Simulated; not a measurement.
Computed with an electronic-structure code, DFT PBE, scalar-relativistic, plane waves, PAW. All cells share a 420 eV cutoff and Γ-centred k meshes spaced at most about 0.3 Å⁻¹ (2π included). No spin polarisation.

Each guess is relaxed in cell and atoms at zero pressure, on a coarse mesh first where it starts far from rest and then on a converged one. The steps can't lower the symmetry of the start, but it can rise. Energies are static (0 K, no zero-point motion).

Two unrelaxed guesses for Sn₃SeS₂:

A.

Space group P-3m1 (No. 164). a = 4.222 Å, b = 4.222 Å, c = 10.343 Å, α = 90.00°, β = 90.00°, γ = 120.00°
```json
{"atom": "Sn", "site": "2d", "symmetry": "3m.", "x": "0.6667", "y": "0.3333", "z": "0.8333"}
{"atom": "Sn", "site": "1b", "symmetry": "-3m.", "x": "0.0000", "y": "0.0000", "z": "0.5000"}
{"atom": "Se", "site": "1a", "symmetry": "-3m.", "x": "0.0000", "y": "0.0000", "z": "0.0000"}
{"atom": "S", "site": "2d", "symmetry": "3m.", "x": "0.3333", "y": "0.6667", "z": "0.6667"}
```

B.

Space group P2_1/m (No. 11). a = 6.189 Å, b = 4.285 Å, c = 12.169 Å, α = 90.00°, β = 98.29°, γ = 90.00°
```tsv
atom	site	symmetry	x	y	z
Sn	2e	m	0.4667	0.2500	0.7067
Sn	2e	m	0.1333	0.2500	0.3733
Sn	2e	m	0.8000	0.2500	0.0400
Se	2e	m	0.0733	0.2500	0.7853
S	2e	m	0.7400	0.2500	0.4520
S	2e	m	0.4067	0.2500	0.1187
```

Question: Do they relax into the same structure? If not, which is lower?

Answer: No. B ends lower, by 16 meV/atom. A: P-3m1 at 26.6 Å³/atom → P-3m1 at 25.9 Å³/atom; B: P2_1/m at 26.6 Å³/atom → P2_1/m at 26.0 Å³/atom. Counting S or Se atoms around Sn (for each partner element, those within 1.25 times its shortest distance or 1.15 times the sum of covalent radii, where it is the nearest in units of that sum or under 1.3; a plus sign parts groups by distance over the sum of covalent radii; the shortest distance is added where it exceeds 1.18 times the sum of covalent radii; a slash parts the counts of unlike sites), the end of A has Sn 6/6 from 2.9 Å and the end of B has Sn 1+4/5/5+1. End of A. Conventional cell: a = 4.187 Å, c = 10.248 Å. Sn on a site of symmetry 3m has 3 S at 2.93 Å and 3 Se at 3.01 Å; Se has 6 Sn at 3.01 Å; S is surrounded by 6 Sn at 2.93 Å; 1 more site not described. End of B. Conventional cell: a = 6.311 Å, b = 4.176 Å, c = 12.061 Å, β = 100.6°. Sn on its first site is surrounded by 1 Se at 2.73 Å and 4 S at 2.94–2.95 Å; Se has 1 Sn at 2.73 Å and 4 Sn at 3.02–3.03 Å; S on its first site has 1 Sn at 2.60 Å and 4 Sn at 2.93–2.95 Å; 3 more sites not described.

Shaken at random and relaxed again, the end of A came back. Shaken at random and relaxed again, the end of B falls into a cell with space group P2_1 (No. 4), 9 meV/atom lower and the lowest form computed, so it is a saddle point or a shallow minimum. Weakly bound directions are ill-defined at this level, which has no dispersion term (P2_1/m), and this can change margins and order among such cells. Some structure types and database cells were kept out of the candidates from the start, so a known form may be missing.
